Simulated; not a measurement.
## Property card for HfZr2Se6

Theory: DFT PBE, scalar-relativistic, plane waves, PAW.

Plane waves to 420 eV, a k mesh through Γ of 12×12×2 on the computed 9-atom cell and Gaussian smearing (0.02 eV); no spin polarisation.

The structure is relaxed at this level of theory with its symmetry kept, and needn't be the ground state of this composition.

```cif
data_structure
_symmetry_space_group_name_H-M 'P-3m1'
_symmetry_Int_Tables_number 164
_cell_length_a 3.7897
_cell_length_b 3.7897
_cell_length_c 20.8160
_cell_angle_alpha 90.000
_cell_angle_beta 90.000
_cell_angle_gamma 120.000
_cell_volume 258.91
loop_
_atom_site_label
_atom_site_type_symbol
_atom_site_symmetry_multiplicity
_atom_site_Wyckoff_symbol
_atom_site_fract_x
_atom_site_fract_y
_atom_site_fract_z
_atom_site_occupancy
Zr1 Zr 2 c 0.00000 0.00000 0.83443 1
Hf1 Hf 1 b 0.00000 0.00000 0.50000 1
Se1 Se 2 d 0.33333 0.66667 0.91067 1
Se2 Se 2 d 0.33333 0.66667 0.24180 1
Se3 Se 2 d 0.33333 0.66667 0.57535 1
```

(1) Formation energy from the elements' standard states (uncorrected)?

(2) Kohn–Sham band gap?

(3) Orbital (Löwdin) character of the top 1 eV of the valence band?

(4) Orbital (Löwdin) character of the lowest 1 eV of the conduction band?

(5) Electron masses at the edge by direction of the standard setting (m_e; one valley, along these axes only; no spin-orbit coupling)?

(6) Hole masses at the edge by direction of the standard setting (m_e; one valley, along these axes only; no spin-orbit coupling)?

(7) Bader charge by site (e)?

Spin-orbit coupling is left out, which matters for the bands of heavy elements. The cell holds layers, chains or molecules and no dispersion correction was added, so their binding is poorly described.

Answers

(1) -1.354 eV/atom.

(2) 0.42 eV, indirect from (0.000, 0.000, -0.005) to L.

(3) Se 4p 89 %.

(4) Zr 4d 59 %, Se 4p 18 %, Hf 5d 18 %.

(5) x: 0.20; y: 1.6; z: 3.0.

(6) x: 0.30, 0.13, 0.31, 0.14; y: 0.30, 0.13, 0.32, 0.13; z: 9.6, 9.6, -3.5, -3.5.

(7) Zr (2 in the cell) 1.91, Hf (1 in the cell) 1.98, Se (2 in the cell) -0.96, Se (2 in the cell) -0.96, Se (2 in the cell) -0.99.

The cell was found from a structure generator's guess, not taken from experiment. Kohn–Sham gaps at this level usually fall short of measured ones. Löwdin shares on free-atom orbitals overweight diffuse shells in the empty bands.

Wall time of the runs with 9 atoms in the input, where recorded: PBE single point, 6.2 min; PBE cell relaxation, 9.7 min. They ran on one thread of Intel Xeon at 2.7 GHz. Launch command: `dft run input.yaml --threads 1 --pin off --max-ram 2560MiB --backend cpu --events-out ev --progress --plain --runs-dir out`. The times give a sense of scale, and aren't a controlled comparison. The hosts were shared, and the program was a development build.
